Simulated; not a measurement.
⁷⁵As NMR of the central transition in GaAsO4

Cell: a computed structure from the Materials Project (it need not be an observed phase), its atoms then relaxed with PBE in this cell.

```cif
data_GaAsO4
_symmetry_space_group_name_H-M 'P3_121'
_symmetry_Int_Tables_number 152
_cell_length_a 4.9859
_cell_length_b 4.9859
_cell_length_c 11.4627
_cell_angle_alpha 90.000
_cell_angle_beta 90.000
_cell_angle_gamma 120.000
loop_
_atom_site_label
_atom_site_type_symbol
_atom_site_symmetry_multiplicity
_atom_site_Wyckoff_symbol
_atom_site_fract_x
_atom_site_fract_y
_atom_site_fract_z
Ga Ga 3 a 0.4481 0.0000 0.3333
As As 3 b 0.4460 0.0000 0.8333
O7 O 6 c 0.3005 0.3914 0.1304
O13 O 6 c 0.3923 0.3224 0.3811
```

One atom of each set is listed.

Computed with an electronic-structure code: DFT, r2SCAN, plane waves and PAW, scalar-relativistic, 500 eV cutoff, Γ-centred 5×5×2 k-points, Fermi–Dirac smearing 0.02 eV.

⁷⁵As has I = 3/2 and Q = 311.0 mb (Pyykkö 2018); at 35.2 T its Larmor frequency is ν₀ = 257.5 MHz. Only the quadrupole interaction is simulated: positions count from each site's isotropic chemical shift, and J coupling is left out, as are shift anisotropy and dipolar coupling, which fast spinning averages.

(1) Simulate the second-order pattern (fast magic-angle spinning, Gaussian broadening 0.7 kHz) of site As (4 O at 1.70–1.71 Å).

Answers

(1) The calculation gives C_Q = -7.50 MHz and η = 0.12, so ν_Q = 3.75 MHz and the centre of gravity lies at -21.3 ppm (-5.48 kHz).

(offset (kHz), height): (-14.18, 0), (-13.60, 4), (-13.02, 7), (-12.44, 7), (-11.86, 7), (-11.28, 8), (-10.70, 8), (-10.12, 8), (-9.54, 11), (-8.96, 39), (-8.38, 79), (-7.80, 77), (-7.22, 59), (-6.64, 52), (-6.05, 50), (-5.47, 49), (-4.89, 51), (-4.31, 54), (-3.73, 60), (-3.15, 74), (-2.57, 100), (-1.99, 84), (-1.41, 30), (-0.83, 2)

The largest force is 0.6 eV/Å, so the atoms aren't at the calculated equilibrium and relaxing them would move these values.

Hardware: 1 thread of Intel Xeon Platinum 8375C CPU @ 2.90GHz (Ice Lake) (x86_64; 32 cores open to the job, memory cap 2.5 GiB, no GPU), a shared host with a load of 0.3 a core. Wall time 51 s, CPU time 50 s, peak memory 1.2 GiB.
